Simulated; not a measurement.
Input and command of a calculation (plane waves; scalar-relativistic PAW potentials unless the input names others):

```yaml
crystal:
  lattice:
    - [3.1356084176, 0.0, 0.0]
    - [-1.5678042088, 2.6622711235, 0.0]
    - [0.0, 0.0, 32.0]
  atoms:
    - { symbol: Ti, position: [-0.0008821174, -0.0017642348, 0.5081442807] }
    - { symbol: O, position: [0.3338193521, 0.6676387042, 0.5363613905] }
    - { symbol: S, position: [0.333729432, 0.667458864, 0.4554943288] }
  periodic: [true, true, false]
basis:
  ecutwfc: 30
kpoints:
  mp_grid: { grid: [12, 12, 1] }
hamiltonian:
  xc: pbe
  dispersion: d3bj
scf:
  occupations: { method: gaussian, width: 0.02 }
  max_iter: 60
output:
  forces: true
  eigenvalues: true
  stress: true
```

```bash
dft run input.yaml --threads 2 --pin off --max-ram 6144MiB --backend cpu --events-out ev --progress --plain --runs-dir out
```

Abridged log:
```
Basis set: ecut = 30 eV, 119 PW (Γ), exchange–correlation on 16×16×120 points (8 copies of the dense FFT grid, shifted against one another)
Bands: 16, of which v1, the nominal top of the filled ones, is band 12 counted from 1 (11 counted from 0)
Symmetry: 2 space group operations
k-points: 43 of 144 (time reversal used)
SCF iter   1: F=—  HF=-3653.108307 eV  |F-HF|=—  |Δ(HF+E_count)|=         —  Δρ=3.75e-1  dr2=1.78e3  ethr=1.77e-3  ⟨swp⟩=10.4  Hψ=10520  notcnv=0  defer=1  trunc=2
automatic band count: the SCF goes on with 20 bands, as 16 were too few: the levels above may hold too much charge
SCF iter   2: F=—  HF=-3281.129180 eV  |F-HF|=—  |Δ(HF+E_count)|=    3.72e2  Δρ=6.43e-2  dr2=7.75e2  ethr=1.77e-3  ⟨swp⟩=11.2  Hψ=5677  notcnv=0  defer=126
SCF iter   3: F=—  HF=-3236.767452 eV  |F-HF|=—  |Δ(HF+E_count)|=    4.44e1  Δρ=2.34e-2  dr2=1.43e1  ethr=1.77e-3  ⟨swp⟩=13.3  Hψ=6326  notcnv=0  defer=176
SCF iter   4: F=—  HF=-3235.114454 eV  |F-HF|=—  |Δ(HF+E_count)|=    1.65e0  Δρ=1.27e-2  dr2=1.94e1  ethr=1.77e-3  ⟨swp⟩=12.9  Hψ=5421  notcnv=0  defer=216
SCF iter   5: F=—  HF=-3234.309617 eV  |F-HF|=—  |Δ(HF+E_count)|=   8.05e-1  Δρ=6.28e-3  dr2=8.78e0  ethr=1.77e-3  ⟨swp⟩=9.7  Hψ=4284  notcnv=0  defer=153
SCF iter   6: F=—  HF=-3232.574978 eV  |F-HF|=—  |Δ(HF+E_count)|=    1.73e0  Δρ=4.46e-3  dr2=6.03e0  ethr=1.77e-3  ⟨swp⟩=10.9  Hψ=3776  notcnv=0  defer=191
SCF iter   7: F=—  HF=-3228.292225 eV  |F-HF|=—  |Δ(HF+E_count)|=    4.28e0  Δρ=4.80e-3  dr2=3.17e-1  ethr=1.77e-3  ⟨swp⟩=18.3  Hψ=7065  notcnv=0  defer=184
SCF iter   8: F=—  HF=-3228.440096 eV  |F-HF|=—  |Δ(HF+E_count)|=   1.48e-1  Δρ=1.38e-3  dr2=1.39e-1  ethr=1.32e-3  ⟨swp⟩=8.9  Hψ=3233  notcnv=0  defer=181
   ...
SCF iter  11: F=—  HF=-3228.352761 eV  |F-HF|=—  |Δ(HF+E_count)|=   5.83e-3  Δρ=4.90e-5  dr2=4.43e-4  ethr=3.63e-5  ⟨swp⟩=5.6  Hψ=2038  notcnv=0  defer=170
SCF iter  12: F=—  HF=-3228.352485 eV  |F-HF|=—  |Δ(HF+E_count)|=   2.76e-4  Δρ=1.74e-5  dr2=1.77e-5  ethr=1.85e-6  ⟨swp⟩=4.0  Hψ=1916  notcnv=0  defer=156
SCF iter  13: F=—  HF=-3228.947695 eV  |F-HF|=—  |Δ(HF+E_count)|=   5.95e-1  Δρ=4.97e-5  dr2=1.66e-5  ethr=7.38e-8  ⟨swp⟩=8.3  Hψ=4133  notcnv=0  defer=154
SCF iter  14: F=—  HF=-3228.947695 eV  |F-HF|=—  |Δ(HF+E_count)|=   1.97e-7  Δρ=4.64e-5  dr2=1.47e-5  ethr=6.90e-8  ⟨swp⟩=2.2  Hψ=856  notcnv=0  defer=149
SCF iter  15: F=—  HF=-3228.947692 eV  |F-HF|=—  |Δ(HF+E_count)|=   2.63e-6  Δρ=1.85e-5  dr2=2.30e-6  ethr=6.13e-8  ⟨swp⟩=2.8  Hψ=1014  notcnv=0  defer=145
SCF iter  16: F=—  HF=-3228.947691 eV  |F-HF|=—  |Δ(HF+E_count)|=   4.49e-7  Δρ=1.62e-5  dr2=2.23e-6  ethr=9.60e-9  ⟨swp⟩=4.8  Hψ=1912  notcnv=0  defer=144
SCF iter  17: F=—  HF=-3228.947691 eV  |F-HF|=—  |Δ(HF+E_count)|=   2.21e-7  Δρ=9.59e-6  dr2=7.25e-7  ethr=9.28e-9  ⟨swp⟩=1.9  Hψ=821  notcnv=0  defer=143
SCF iter  18: F=-3228.947691 eV  HF=-3228.947691 eV  |F-HF|=2.55e-8  |Δ(HF+E_count)|=   7.63e-8  Δρ=3.38e-6  dr2=5.69e-8  ethr=4.17e-10  ⟨swp⟩=38.3  Hψ=17683  notcnv=0
SCF 1 converged in 18 iterations: F = -3228.947691 eV  dr2 = 5.69e-8
SCF converged after 18 iterations
Free energy (F): -3228.947691 eV
Harris-Foulkes:  -3228.947691 eV  (|F-HF|=2.55e-8)
Internal energy: -3228.947365 eV  (E = F + TS)
E sigma→0 (E₀):  -3228.947528 eV
Entropy (-TS):   -0.000326 eV (-0.109 meV/atom)
Fermi energy:    -30.398922 eV
  E_disp       = -0.637060  (pairwise vdW)
--- Forces (eV/Å), atoms counted from 1 ---
  atom   1  Ti     0.00000000    -6.05058241   -77.54419882
  atom   2  O      0.00000000     4.76921714   174.08394418
  atom   3  S      0.00000000     1.26533614   -96.52708927
--- 2D stress c σ (N/m, compression-positive) ---
     1005.457605       0.000000       0.000000
        0.000000     955.709685       0.000000
        0.000000       0.000000       0.000000
  P = ½ c Tr σ = 980.5836 N/m
```

Problem. Find the fault.

Solution. The fault is a cutoff far too low (basis.ecutwfc: 420 → 30, the first being the value of the sound run). Setting it back cures it. The log, from which this was withheld above, says: «Warning: basis.ecutwfc = 30 eV is below the records' recommended 420 eV, and the density's cutoff is lower with it unless basis.ecutrho_ratio is high enough to keep the records' density cutoff: compare with a run at a higher cutoff» The run converged all the same, with an energy at zero smearing 248.0 eV/atom above the reference's, largest force 174.149 eV/Å, no gap on the mesh, so convergence alone doesn't show that an input is right. A reference run on usual settings, whose relaxation ended at this geometry, converged, and the end of its own relaxation has largest force 0.002 eV/Å, gap on the mesh 0.59 eV.

Of two timed runs behind this (inputs of 3 atoms), the shorter took 2.2 s of wall time and the longer 50 s, on 2 threads (processor not recorded). For example: PBE+D3(BJ) relaxation, 50 s. The program was a development build.
